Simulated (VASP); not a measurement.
Here is a VASP 6.6.1 calculation.

POSCAR

```
CaS
1.0
    0.0000000000      3.1427045628      3.1427045628
    3.1427045628      0.0000000000      3.1427045628
    3.1427045628      3.1427045628      0.0000000000
Ca S
1 1
Direct
    0.0000000000      0.0000000000      0.0000000000
    0.2500000000      0.2500000000      0.2500000000
```

The input INCAR.step1:

```
ALGO = Normal ; EDIFF = 1E-5
ENCUT = 520 ; GGA = PE
ISIF = 2 ; ISMEAR = 0
LASPH = True ; LCHARG = False
LREAL = False ; LWAVE = True
NBANDS = 15 ; NELM = 80
PREC = Accurate ; SIGMA = 0.01
```

The input INCAR.step2:

```
AEXX = 0.35 ; ALGO = Normal
EDIFF = 1E-6 ; ENCUT = 520
GGA = PE ; HFSCREEN = 0.3
ISIF = 2 ; ISMEAR = 0
ISTART = 1 ; LASPH = True
LCHARG = False ; LHFCALC = True
LREAL = False ; LWAVE = False
NBANDS = 15 ; NELM = 80
PREC = Accurate ; PRECFOCK = Normal
SIGMA = 0.01
```

The input KPOINTS:

```
k-points
0
Gamma
  4 4 4
```

Potentials or basis: VASP PAW PBE potentials, release 64 (Ca_sv, S).

Command:

```console
$ cat potpaw_PBE.64/Ca_sv/POTCAR potpaw_PBE.64/S/POTCAR > POTCAR
$ cp INCAR.step1 INCAR
$ mpirun -np 1 vasp_std > vasp.out
$ cp INCAR.step2 INCAR
$ mpirun -np 1 vasp_std > vasp.out
```

Problem. Estimate the band gap on the k mesh.

Solution. 4.74 eV, indirect (least direct gap 4.86 eV).

Problem. Predict the pressure.

Solution. 0.3 GPa.

Caveat: the k mesh is coarse (spacing up to 0.43 Å⁻¹), so the values aren't converged; the PAW data sets were made with another functional, which shifts forces and pressure a little. A k mesh can miss the band edges.

The VASP run behind this (2 atoms in its input) took 10 min of wall time on one MPI rank of Intel Xeon Platinum 8559C (Emerald Rapids). The host was shared with other jobs, which can slow a run.
